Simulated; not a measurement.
# Run, Ti3NiSe6

input.yaml

```yaml
crystal:
  lattice:
    - [6.159449, 0.0, 0.0]
    - [-3.079725, 5.33424, 0.0]
    - [-3.079725, 1.77808, 5.928994]
  atoms:
    - { symbol: Ti, position: [0.337, 0.663, 0.011] }
    - { symbol: Ti, position: [0.663, 0.337, 0.989] }
    - { symbol: Se, position: [0.583, 0.76, 0.741] }
    - { symbol: Se, position: [0.24, 0.082, 0.741] }
    - { symbol: Se, position: [0.918, 0.417, 0.741] }
    - { symbol: Se, position: [0.417, 0.24, 0.259] }
    - { symbol: Se, position: [0.76, 0.918, 0.259] }
    - { symbol: Se, position: [0.082, 0.583, 0.259] }
    - { symbol: Ti, position: [0.0, 0.0, 0.0] }
    - { symbol: Ni, position: [0.5, 0.5, 0.5] }
  symmetry: { tolerance: 0.0003 }
kpoints:
  mp_grid: { grid: [6, 6, 6], shift: [0, 0, 0] }
  band_path:
    path:
      - [0.0, 0.0, 0.0]
      - [0.0, 0.0, -0.5]
      - [-0.27337504, -0.27337504, -0.5]
      - [-0.27337504, -0.45324992, -0.22662496]
      - [-0.5, 0.0, 0.0]
      - [0.0, 0.0, 0.0]
      - [-0.36331248, -0.36331248, 0.0]
      - [-0.27337504, -0.36331248, -0.36331248]
      - [0.0, -0.5, -0.5]
      - [0.0, 0.0, 0.0]
    npoints: 7
magnetization:
  spin_polarized: false
scf:
  occupations: { method: fermi_dirac }
  lower_state_search: "off"
  max_iter: 200
hamiltonian:
  pseudopotentials: { kind: paw }
  xc: pbe
basis:
  ecutwfc: 420
  fft_grid_basis: typed
output:
  forces: true
  stress: true
  eigenvalues: true
  bader: true
  populations: true
  elf: true
  write_potential: true
  volumetric_format: npy
  dos:
    e_range: [-12, 8]
    de: 0.05
    projected: { site_lists: { Ni: [Ni], Se: [Se], Ti: [Ti] } }
checkpoint:
  read: saved_state
```

Launched with:

```sh
dft run input.yaml --threads 1 --pin off --max-ram 2560MiB --backend cpu --events-out ev --progress --plain --runs-dir out
```

The saved state is an earlier solution for the same cell, perhaps on another mesh. 

Excerpt of what it printed:

```
Pseudopotentials: kind: paw
Pseudopotential: Ti, paw, valence charge 12, recommended cutoff 420 eV (normal), Ti.paw
Pseudopotential: Se, paw, valence charge 16, recommended cutoff 420 eV (normal), Se.paw
Pseudopotential: Ni, paw, valence charge 18, recommended cutoff 420 eV (normal), Ni.paw
Functional definition: PBE
  exchange = pbe_x(kappa = kappa, mu = beta*pi^2/3)
  correlation = pbe_c(beta = beta)
Crystal: 10 atoms, lattice volume = 194.803 Å³
Basis set: ecut = 420 eV, 3865 PW (Γ), exchange–correlation on 90×90×96 points (8 copies of the dense FFT grid, shifted against one another)
Bands: 90, of which v1, the nominal top of the filled ones, is band 75 counted from 1 (74 counted from 0)
Symmetry: 6 space group operations
Space group: R-3 (ITA 148), of the structure as read, at distance tolerance 1.7e-3 Å
k-points: 40 of 216
Initial density: read from a saved state, or passed on in memory by an earlier SCF of this step, an earlier step, the calling program or the single point that the run made first
Functional: x = pbe(κ = 0.804, μ = 0.2195), c = pbe(β = 0.0667)
SCF iter   1: F=—  Δρ=1.12e-3  dr2=2.61e-3
SCF iter   2: F=—  Δρ=5.56e-4  dr2=9.81e-4
SCF iter   3: F=—  Δρ=1.16e-4  dr2=3.18e-5
SCF iter   4: F=—  Δρ=1.25e-4  dr2=2.66e-5
SCF iter   5: F=—  Δρ=4.24e-5  dr2=3.66e-6
SCF iter   6: F=—  Δρ=2.17e-5  dr2=7.50e-7
SCF iter   7: F=-46163.2587 eV  Δρ=2.00e-6  dr2=1.99e-9
Free energy (F): -46163.2587 eV
Harris-Foulkes:  -46163.2587 eV  (|F-HF|=7.60e-9)
Internal energy: -46163.0890 eV  (E = F + TS)
E sigma→0 (E₀):  -46163.1739 eV
Entropy (-TS):   -0.1697 eV (-16.966 meV/atom)
Fermi energy:    11.3418 eV
--- Forces (eV/Å), atoms counted from 1 ---
  atom   1  Ti     0.0000     0.0000    -0.2819
  atom   2  Ti     0.0000     0.0000     0.2819
  atom   3  Se    -0.1037    -0.2167    -0.1940
  atom   4  Se     0.2395     0.0186    -0.1940
  atom   5  Se    -0.1358     0.1982    -0.1940
  atom   6  Se     0.1037     0.2167     0.1940
  atom   7  Se    -0.2395    -0.0186     0.1940
  atom   8  Se     0.1358    -0.1982     0.1940
  atom   9  Ti     0.0000     0.0000     0.0000
  atom  10  Ni     0.0000     0.0000     0.0000
--- Stress (GPa, compression-positive) ---
        0.4090       0.0000       0.0000
        0.0000       0.4090       0.0000
        0.0000       0.0000       1.6723
  P = ⅓ Tr σ = 0.8301 GPa (8.301 kbar)
--- Löwdin populations: 10 sites ---
  site symbol       q [e]
     0     Ti     11.3489
     1     Ti     11.3489
     2     Se     16.3128
     3     Se     16.3128
     4     Se     16.3128
     5     Se     16.3128
     6     Se     16.3128
     7     Se     16.3128
     8     Ti     11.3754
     9     Ni     17.4272
  spilling = 0.0042 (of n_electrons = 150.0000)
```

Origin: a known structure type with other elements, at an estimated volume, so it need not be a known compound. Caveats: no spin polarisation, so a magnetic state may lie lower.

Question: How long did it run, and on what?

Answer: Cost: 3.1 min on 1 thread of Arm Neoverse V1, with other jobs on the host, peak memory 1 GiB (start from a saved density).
